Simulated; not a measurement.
Is this HfZr3Te8 structure a true minimum?

The cell was found from a structure generator's guess, not taken from experiment.

These are results of DFT PBE, scalar-relativistic, plane waves, PAW, not measurements. Settings: cutoff 420 eV, Γ-centred mesh 6×6×6 on the computed 12-atom cell, Gaussian smearing of 0.10 eV; no spin polarisation.

The cell below (12 atoms, space group P2/m (No. 10)) is relaxed within its symmetry.

```xyz
12
Lattice="6.8890 0.0000 0.0046 0.0000 7.9435 0.0000 -0.0066 0.0000 7.0778" Properties=species:S:1:pos:R:3 pbc="T T T"
Zr    0.0000    1.9892    0.0000
Zr    0.0000    5.9543    0.0000
Zr    3.4445    3.9717    0.0023
Hf    3.4445    0.0000    0.0023
Te    1.1475    3.9717    1.8008
Te    4.5862    1.9739    1.7936
Te    1.1641    0.0000    1.7897
Te    4.5862    5.9696    1.7936
Te    2.2962    1.9739    5.2888
Te    5.7183    0.0000    5.2927
Te    2.2962    5.9696    5.2888
Te    5.7349    3.9717    5.2816
```

For the test it was strained at random (σ = 1.5 % a component), the atoms were moved at random (σ = 0.05 Å), and all was relaxed again on a coarse 4×4×4 mesh (in the run’s order of axes) with 0.20 eV smearing, with no symmetry imposed.

No dispersion correction is applied, so the spacing and binding between layers, chains or molecules are poorly described. These runs have no spin–orbit coupling, which can matter for Hf and Te.

Question: What happens?

Answer: It returns, within 1 meV/atom of the unmoved cell on that mesh and with the same symmetry when read at 0.1 Å. No instability shows in this cell; modes of other wave vectors, which need another repeat, aren't tested.

Wall time of the runs with 12 atoms in the input, where recorded: PBE single point, 38 s; PBE cell relaxation (2 runs), 8.4 to 9.8 min each. They ran on 4 threads of Intel Xeon at 2.5 GHz (Skylake/Cascade Lake). Launch command: `dft run input.yaml --threads 4 --pin off --max-ram 8192MiB --backend cpu --events-out ev --progress --plain --runs-dir out`. Each time covers all that its run computed. The hosts were shared, so the times are rough. The program was a development build.
